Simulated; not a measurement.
The calculation used DFT PBE, scalar-relativistic, plane waves, PAW. Settings: cutoff 420 eV, Γ-centred meshes spaced at most about 0.3 Å⁻¹, and about 0.25 Å⁻¹ or finer for metals (2π included), Gaussian smearing. No spin polarisation.

All energies are static (0 K, no zero-point motion).

Question: Order these relaxed structures of Zr₂Zn₃N₂ by energy, lowest first, with the energy over the lowest of them.
A.

```cif
data_structure
_symmetry_space_group_name_H-M 'P3m1'
_symmetry_Int_Tables_number 156
_cell_length_a 3.2072
_cell_length_b 3.2072
_cell_length_c 11.4295
_cell_angle_alpha 90.000
_cell_angle_beta 90.000
_cell_angle_gamma 120.000
_cell_volume 101.81
loop_
_atom_site_label
_atom_site_type_symbol
_atom_site_symmetry_multiplicity
_atom_site_Wyckoff_symbol
_atom_site_fract_x
_atom_site_fract_y
_atom_site_fract_z
_atom_site_occupancy
Zr1 Zr 1 b 0.33333 0.66667 0.23475 1
Zr2 Zr 1 a 0.00000 0.00000 0.00569 1
Zn1 Zn 1 c 0.66667 0.33333 0.45730 1
Zn2 Zn 1 b 0.33333 0.66667 0.80749 1
Zn3 Zn 1 a 0.00000 0.00000 0.63482 1
N1 N 1 a 0.00000 0.00000 0.34541 1
N2 N 1 c 0.66667 0.33333 0.11954 1
```

B.

```cif
data_structure
_symmetry_space_group_name_H-M 'P4mm'
_symmetry_Int_Tables_number 99
_cell_length_a 4.4172
_cell_length_b 4.4172
_cell_length_c 6.1133
_cell_angle_alpha 90.000
_cell_angle_beta 90.000
_cell_angle_gamma 90.000
_cell_volume 119.28
loop_
_atom_site_label
_atom_site_type_symbol
_atom_site_symmetry_multiplicity
_atom_site_Wyckoff_symbol
_atom_site_fract_x
_atom_site_fract_y
_atom_site_fract_z
_atom_site_occupancy
Zr1 Zr 2 c 0.00000 0.50000 0.21547 1
Zn1 Zn 2 c 0.00000 0.50000 0.72276 1
Zn2 Zn 1 b 0.50000 0.50000 0.54688 1
N1 N 1 a 0.00000 0.00000 0.21014 1
N2 N 1 b 0.50000 0.50000 0.19542 1
```

C.

```cif
data_structure
_symmetry_space_group_name_H-M 'I4/mmm'
_symmetry_Int_Tables_number 139
_cell_length_a 3.2350
_cell_length_b 3.2350
_cell_length_c 18.3711
_cell_angle_alpha 90.000
_cell_angle_beta 90.000
_cell_angle_gamma 90.000
_cell_volume 192.25
loop_
_atom_site_label
_atom_site_type_symbol
_atom_site_symmetry_multiplicity
_atom_site_Wyckoff_symbol
_atom_site_fract_x
_atom_site_fract_y
_atom_site_fract_z
_atom_site_occupancy
Zr1 Zr 4 e 0.00000 0.00000 0.18518 1
Zn1 Zn 4 e 0.00000 0.00000 0.42597 1
Zn2 Zn 2 a 0.00000 0.00000 0.00000 1
N1 N 4 e 0.00000 0.00000 0.30505 1
```

Answer: C (0 meV/atom), A (77 meV/atom), B (266 meV/atom). Forms: C I4/mmm; A P3m1; B P4mm. Counting Zn or Zr atoms around N (for each partner element, those within 1.25 times its shortest distance or 1.15 times the sum of covalent radii, where it is the nearest in units of that sum or under 1.3; a plus sign parts groups by distance over the sum of covalent radii; a slash parts the counts of unlike sites): C has N 5+1; A has N 3+3/6; B has N 4/4+1. All come from invented guesses.

Cells relaxed within their symmetry can be saddle points. Some types were kept out of the candidates beforehand, so the set may lack a known form.
